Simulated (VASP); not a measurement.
Crystal: TlCl.

```
Tl Cl
1.0
     0.00000    3.21636    3.21636
     3.21636    0.00000    3.21636
     3.21636    3.21636    0.00000
Tl Cl
1 1
Direct
  0.00000 0.00000 0.00000
  0.50000 0.50000 0.50000
```

The cell was built by a generator and needn't be a form met in nature.

Program: VASP 6.6.1. Alike in all runs: task single point; potentials or basis VASP PAW PBE potentials, release 64 (Tl_d, Cl); no spin polarisation; cell as given; cutoff (eV) 520; smearing gaussian 0.01 eV.

Problem. Order these runs on this cell by their band gap on the k mesh, lowest first.
A. level HSE06; k mesh 4 × 4 × 4; exchange at q = 0 truncated; grid for exact exchange (PRECFOCK) Normal; screening parameter 0.2079 1/A; mesh quality coarse
B. level PBE-based screened hybrid; k mesh 4 × 4 × 4; exchange at q = 0 truncated; grid for exact exchange (PRECFOCK) Normal; share of exact exchange 0.75; screening parameter 0.5; mesh quality coarse
C. level PBEsol; k mesh 6 × 6 × 6; mesh quality not flagged

Solution. C (2.27 eV), A (3.17 eV), B (3.35 eV).

Caveats: some runs use coarse meshes; spin-orbit coupling is left out, which as a rule narrows the gap of such compounds by several tenths of an eV.

A k mesh can miss the band edges.

Run times: 3 timed runs behind this (inputs of 2 atoms) took 37 s to 25 min of wall time each, on one MPI rank of AMD EPYC 7R43 (Zen 3). Among them: PBEsol single point, 37 s; HSE06 single point, 20 min. Launch command: `mpirun -np 1 vasp_std > vasp.out`. Each time covers all that its run computed. The hosts were shared with other jobs, which can slow a run.
